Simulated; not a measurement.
**AgI: one input, then a changed one**

The structure comes from a relaxation in the same program, started in the rocksalt type. Whether it is a known phase or the ground state wasn't checked. The listed cell was then made from it by scaling, straining or moving an atom.

First run: DFT, PBE, PAW with the program's default frozen-core files, scalar-relativistic.

Command: `dft run input.yaml --threads 1 --pin off --max-ram 2048MiB --backend cpu --events-out ev --progress --plain --runs-dir out` The run took 5.2 s on 1 thread of Arm Neoverse V2, on a shared host, peak memory 0.41 GiB.

```yaml
crystal:
  lattice:
    - [0.0, 3.1093624104, 3.1093624104]
    - [3.1093624104, 0.0, 3.1093624104]
    - [3.1093624104, 3.1093624104, 0.0]
  atoms:
    - { symbol: Ag, position: [0.0, 0.0, 0.0] }
    - { symbol: I, position: [0.5, 0.5, 0.5] }
kpoints:
  mp_grid: { grid: [11, 11, 11] }
scf:
  occupations: { method: fermi_dirac, width: 0.08 }
hamiltonian:
  xc: pbe
  pseudopotentials: { kind: paw }
output:
  forces: true
  stress: true
  eigenvalues: true
  efg: { contact_densities: true }
```

Result: converged; pressure -0.94 GPa; gap on the k mesh 0.90 eV (the mesh can miss the band edges); 6 SCF iterations.

No spin–orbit coupling, which matters for the heavy atoms here.

A second input differs as follows:

```diff
@@ -11,4 +11,5 @@
 scf:
   occupations: { method: fermi_dirac, width: 0.08 }
+  max_iter: 2
 hamiltonian:
   xc: pbe
```

Problem. What is wrong with it, and what does the program do?

Solution. The fault is too few SCF iterations. The run did not converge (2 SCF iterations). The log ends:
```
Initial wavefunctions: pseudopotential atomic-orbital guess
Functional: x = pbe(κ = 0.804, μ = 0.2195149727645171), c = pbe(β = 0.06672455060314922)
SCF iter   1: F=—  HF=-15103.814077 eV  |F-HF|=—  |Δ(HF+E_count)|=         —  Δρ=7.65e-4  dr2=6.19e-4  ethr=1.77e-3  ⟨swp⟩=5.6  Hψ=12480  notcnv=0
preconditioner: auto → none  [insulator: Δε(μ)=0.881 eV  Ē_g=9.387 eV  σ=0.080 eV  W_gap=0.98  n_scr=14 (ndim 8)  ℏωp=20.3 eV  f_vac=0.061  D(μ)=0.00/eV (n_scr^D=0)  ε∞_Penn≈5.7]
SCF iter   2: F=—  HF=-15103.813985 eV  |F-HF|=—  |Δ(HF+E_count)|=   9.17e-5  Δρ=2.41e-4  dr2=2.03e-5  ethr=1.72e-6  ⟨swp⟩=4.0  Hψ=6511  notcnv=0
Error: did not converge after 2 iterations: dr2 = 2.03e-5 (threshold 1.00e-7), under the density mixer `msr1`, which `scf.mixing.algorithm: auto` chose by the deck's other keys (type `scf.mixing.algorithm: msr1` to keep it); raise `scf.max_iter`, which need not help a stalled SCF, or adjust the mixing (`scf.mixing`) or, under a smearing, its width (`scf.occupations.width`, in either direction: another width is another result); this SCF holds its density and magnetisation to the symmetry operations that it keeps, and cannot end on a state that breaks one of them: if the state sought breaks one, re-run with `crystal.symmetry.detect: false`, without `crystal.symmetry.time_reversal: true`, on a non-collinear deck whose state breaks time reversal, with `crystal.symmetry.time_reversal: false` beside it (there exact exchange or a DFT+U term alone can polarise the run; a magnetic state wants starting moments), where the deck allows it (that run may end on another state, and need not converge either); this run sums exchange and correlation on more points than the dense box has (`basis.xc_grid`), where a deck that converges on the dense box may not converge: try another level (where the key is left out runs that use forces, runs that use the stress, dielectric runs by a finite field, finite-displacement phonons, runs of phonons.displacement_patterns under a GGA or a meta-GGA, phonons by method: dfpt, dielectric runs by the response, runs on support functions, runs on PAW files under a meta-GGA or a hybrid on one, runs at kind: all_electron or under a hybrid on a GGA, runs under a text's formulas of a gradient, and runs on PAW files that evaluate rPW86 or Becke's exchange or LYP's correlation can take a finer level, which can go by the root key accuracy; a number is taken as typed), or, where it is served, `1`, the dense box, on which forces and the stress change with where the atoms sit on the grid; a lower level also moves a field's Born charges, by the response (dielectric, § Limitations, in the input reference) or by a finite field; under a meta-GGA, try another mixer (`scf.mixing.algorithm: anderson` or `broyden`); mind that the stability of the state on which such a run converges can go unchecked at the default of `scf.lower_state_search`; see `basis.xc_grid`, Limitations — the other mixer that `auto` picks from is left to try (`scf.mixing.algorithm: broyden`); it can need more iterations, either can converge an SCF that the other leaves open, and the two can end on different states; the input reference at `scf.mixing.algorithm` says more, and from which start to try it
```
